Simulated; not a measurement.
**Energy ranking of Zn2SeS structures**

The calculation used DFT PBE, scalar-relativistic, plane waves, PAW. All cells share a 420 eV cutoff and Γ-centred k meshes spaced at most about 0.3 Å⁻¹ (about 0.25 or finer for metals, 2π included). No spin polarisation.

The zero of energy is the elements' standard structures at the same level; no fitted shifts are applied.

All energies are static (0 K, no zero-point motion). Larger cells and other orderings weren't all tried, so the list isn't exhaustive. No dispersion correction is applied, so the spacing and binding between layers, chains or molecules are poorly described (P3m1 at 35.9 Å³/atom, Immm, Cmmm), and this can change margins and order among such cells. Kohn–Sham gaps at this level usually fall short of measured ones. The zero gap of I-4m2, Immm, Cmmm, P6_3/mmc may come from the functional, which often closes small gaps. The reference forms of S and Se are held partly by dispersion forces, which this level lacks.

Invented guesses and database cells were relaxed alike, and ends that match in structure were merged. ΔE counts from the first row. Coordination counts S or Se atoms around Zn (for each partner element, those within 1.25 times its shortest distance or 1.15 times the sum of covalent radii, where it is the nearest in units of that sum or under 1.3; a plus sign parts groups by distance over the sum of covalent radii). The ends were matched against large subsets of the Crystallography Open Database and the Materials Project, so a missing match doesn't prove that a structure is unreported.

```tsv
#	reached from	type and space group	atoms	Å³/atom	coordination	ΔE (meV/atom)	gap on mesh (eV)	in databases	checks
1	chalcopyrite type (I-42d)	I-42d (No. 122)	8	21.8	Zn 4	0	1.54	no match	-
2	a Materials Project cell	P-4m2 (No. 115)	4	21.8	Zn 4	4	1.48	Materials Project	phonons real on a 2×2×1 q mesh, imaginary between its points (to 16i cm⁻¹, which can come from the interpolation)
3	a Materials Project cell	R3m (No. 160)	4	21.8	Zn 4	7	1.35	Materials Project	-
4	S/Se ordered on a cell of ZnS	P3m1 (No. 156)	8	21.8	Zn 4	8	1.34	no match	-
5	random cell	P3m1 (No. 156)	4	35.9	Zn 3	245	1.59	no match	-
6	random cell	I-4m2 (No. 119)	4	19.2	Zn 2+4	483	0.00	no match	-
7	random cell	Immm (No. 71)	4	27.0	Zn 4	544	0.00	no match	-
8	random cell	Cmmm (No. 65)	4	37.8	Zn 3	664	0.00	no match	-
9	Na2MgPb type (P6_3/mmc)	P6_3/mmc (No. 194)	8	19.3	Zn 1+3	1100	0.00	no match	-
```

The lowest: Space group I-42d (No. 122), tetragonal, a = 5.588 Å, c = 11.164 Å. Zn is surrounded by 2 S at 2.37 Å and 2 Se at 2.47 Å; around Se lie 4 Zn at 2.47 Å; S is surrounded by 4 Zn at 2.37 Å. Its energy over the elements is −0.762 eV/atom. Whether it is stable depends on the other phases of the system, which aren't compared here. It is an invented cell; the lowest one relaxed from a database has Se and S ordered on zinc blende sites, space group P-4m2 (No. 115) and lies 4 meV/atom higher.

```cif
data_structure
_symmetry_space_group_name_H-M 'I-42d'
_symmetry_Int_Tables_number 122
_cell_length_a 5.5885
_cell_length_b 5.5885
_cell_length_c 11.1638
_cell_angle_alpha 90.000
_cell_angle_beta 90.000
_cell_angle_gamma 90.000
_cell_volume 348.66
loop_
_atom_site_label
_atom_site_type_symbol
_atom_site_symmetry_multiplicity
_atom_site_Wyckoff_symbol
_atom_site_fract_x
_atom_site_fract_y
_atom_site_fract_z
_atom_site_occupancy
Zn1 Zn 8 d 0.26662 0.25000 0.12500 1
Se1 Se 4 a 0.00000 0.00000 0.00000 1
S1 S 4 b 0.50000 0.50000 0.00000 1
```

The second: Space group P-4m2 (No. 115), tetragonal, a = 3.950 Å, c = 5.587 Å. Zn has 2 S at 2.38 Å and 2 Se at 2.46 Å; around Se lie 4 Zn at 2.46 Å; S is surrounded by 4 Zn at 2.38 Å. Counting S or Se atoms around Zn, the first and the second both have Zn 4. Shaken at random and relaxed again, row 2 came back. Shaken at random and relaxed again, row 4 came back. Cells without such a test can be saddle points. Some types were kept out of the candidates beforehand, so the set may lack a known form.
